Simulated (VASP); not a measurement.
Here is a VASP 6.6.1 calculation.

Contents of INCAR:

```
SYSTEM = CoSi2
ALGO = Normal
DIPOL = 0.5 0.5 0.500
EDIFF = 1E-7
ENCUT = 520
GGA = PE
IDIPOL = 3
ISIF = 2
ISMEAR = 1
IVDW = 12
KPAR = 2
LASPH = .True.
LCHARG = .True.
LDIPOL = .True.
LREAL = .False.
LVACPOTAV = .True.
LVHAR = .True.
LWAVE = .False.
NELM = 100
PREC = Accurate
SIGMA = 0.1
```

KPOINTS

```
k-points
0
Gamma
  10 10 1
  0 0 0
```

The input POSCAR:

```
CoSi2                                   
1.0
    3.8668983000      0.0000000000      0.0000000000
   -1.9334491000      3.3488322000      0.0000000000
    0.0000000000      0.0000000000     30.4797357100
  Si              Co            
     4     2
Direct
     0.6666669999999968    0.3333330000000032    0.4291145275154664
     0.0000000000000000    0.0000000000000000    0.4748336436539997
     0.3333340000000007    0.6666659999999993    0.5251663563460003
     0.6666669999999968    0.3333330000000032    0.5708854724845336
     0.3333340000000007    0.6666659999999993    0.4498849619612548
     0.0000000000000000    0.0000000000000000    0.5501150380387452
```

Potentials or basis: VASP PAW PBE potentials, release 64 (Si, Co).

Run with:

```sh
$ cat potpaw_PBE.64/Si/POTCAR potpaw_PBE.64/Co/POTCAR > POTCAR
$ mpirun -np 2 vasp_std > vasp.out
```

Question: What does it give for the dispersion energy per atom?

Answer: -0.284 eV.

Question: Predict the work function of the upper face.

Answer: 5.12 eV.

Question: Predict the largest force.

Answer: 0.118 eV/Å.

Forces on the atoms (eV/Å):
```
Si   0.000  0.000  0.118
Si   0.000  0.000  0.048
Si   0.000  0.000 -0.048
Si   0.000  0.000 -0.118
Co   0.000  0.000  0.073
Co   0.000  0.000 -0.073
```

Spin polarisation is off, so any magnetic state and its effect on volume and gap are missing.

The VASP run behind this needed 99 s (wall time) on 2 MPI ranks of AMD EPYC 9R14 (Zen 4). The host was shared with other jobs, which can slow a run.
